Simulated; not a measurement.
Structures of ScCrO$_{2}$: which is lowest?

Plane-wave DFT with scalar-relativistic PAW potentials, cutoff 420 eV, Γ-centred meshes chosen by cell and gap, Gaussian smearing with energies taken to zero width. Every cell was relaxed (cell and atoms) in a run of its own, within the symmetry of its start. Functional: PBE.

Relaxed structures (starts from databases or built by putting these elements on another compound's sites):
A. P4/mmm, 4 atoms in the computed cell, a = 3.829 Å, c = 2.928 Å; sites (symmetry × multiplicity) Sc 4/mmm × 1, Cr 4/mmm × 1, O mmm. × 2; start: built
B. R-3m, 4 atoms in the computed cell, a = 3.207 Å, c = 15.004 Å; sites (symmetry × multiplicity) Sc -3m × 3, Cr -3m × 3, O 3m × 6; start: built

**Question.** Rank them by energy. Could pressure change the order?

**Answer.**
```tsv
structure	group	E − E(lowest) (meV/atom)	V (Å³/atom)	gap on mesh (eV)
A	P4/mmm	0.0	10.73	0.00
B	R-3m	111	11.14	0.00
```

A is lowest, 111 meV/atom under B. The lowest is also the densest of these, so pressure wouldn't bring one of the others in at first order. Other structures may lie lower than all of these, and vibrations aren't counted.

The cell holds one magnetic atom, so it can only be ferromagnetic; an antiferromagnetic order may lie lower. Magnetic cells started from one order each; another order can shift an energy by tens of meV per atom.

Of two timed runs behind this (PBE cell relaxation; inputs of 4 atoms), the shorter needed 3.6 min of wall time and the longer 11 min, on one thread of Arm Neoverse V1 or Arm Neoverse V2. Launch command: `dft run input.yaml --threads 1 --pin off --max-ram 2560MiB --backend cpu --events-out ev --progress --plain --runs-dir out`. The hosts were shared with other jobs. The program was a development build.
